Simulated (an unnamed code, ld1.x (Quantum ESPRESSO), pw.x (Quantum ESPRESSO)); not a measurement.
## Equation-of-state test of one PAW potential (hydrogen)

- Element: hydrogen
- Generator: ld1.x (Quantum ESPRESSO) 7.5
- Type: PAW
- Functional: PBE
- Relativity: scalar-relativistic
- Frozen core: none
- Valence charge: 1
- Reference configuration: 1s1
- Partial waves: 1s (bound): rcut 1.45, rcutus 1.65 bohr; 1s channel at 0.35 Ry: rcut 1.45, rcutus 1.65 bohr; 2p channel at -0.2 Ry: rcut 0.90, rcutus 1.25 bohr; 2p channel at 0.15 Ry: rcut 0.90, rcutus 1.25 bohr
- Local potential: all-electron potential smoothed inside 1.40 bohr (lloc = -1)
- Core correction: none
- Augmentation charge: BESSEL, radius 0.80 bohr

Crystal test: sc H in pw.x 7.5, no spin, 18³ k-points, Fermi–Dirac smearing 0.01 Ry, cutoffs 40/320 Ry. The reference is all-electron LAPW (unnamed code) with the same functional, mesh and smearing; V0 and B0 come from Birch–Murnaghan fits to the pressures at five volumes. Errors are pseudo minus all-electron; Δ is the rms difference of the E(V) curves that follow from these fits, minima aligned, over ±6 % about the mean V0. Mesh and smearing are coarse, so the numbers serve the comparison and aren't converged zero-temperature values; the lattice is a test structure that the element need not adopt.

```
V (Å³/atom)  P all-electron (GPa)  P pseudo (GPa)
      2.904                  6.98            7.73
      2.981                  3.90            4.58
      3.057                  1.13            1.74
      3.133                 -1.36           -0.81
      3.210                 -3.61           -3.10
```

All-electron: a0 = 1.457 Å (V0 = 3.09 Å³/atom), B0 = 101.5 GPa.

Pseudopotential: mean pressure error (GPa): +0.62; a0 (Å): 1.459; a0 error (%): +0.19; B0 error (%): +0.4; Δ (meV/atom): 0.4. The largest radius (1.65 bohr) exceeds half the bond length (1.37 bohr), so the spheres overlap, which is one possible source of error among others.

Question: At the middle volume, how do free energy and pressure move when the wave cutoff is lowered (ecutrho held at 320 Ry)?

Answer:

```csv
cutoff (Ry),shift of F (meV/atom),shift of P (GPa)
18,+8.6,-0.75
24,+2.9,-0.12
32,+0.5,-0.07
```

The run at the middle volume (220 k-points, 6 iterations) took about 2.2 s on one core of a shared host (Neoverse-V1, 32 threads, 247 GiB, load 40).
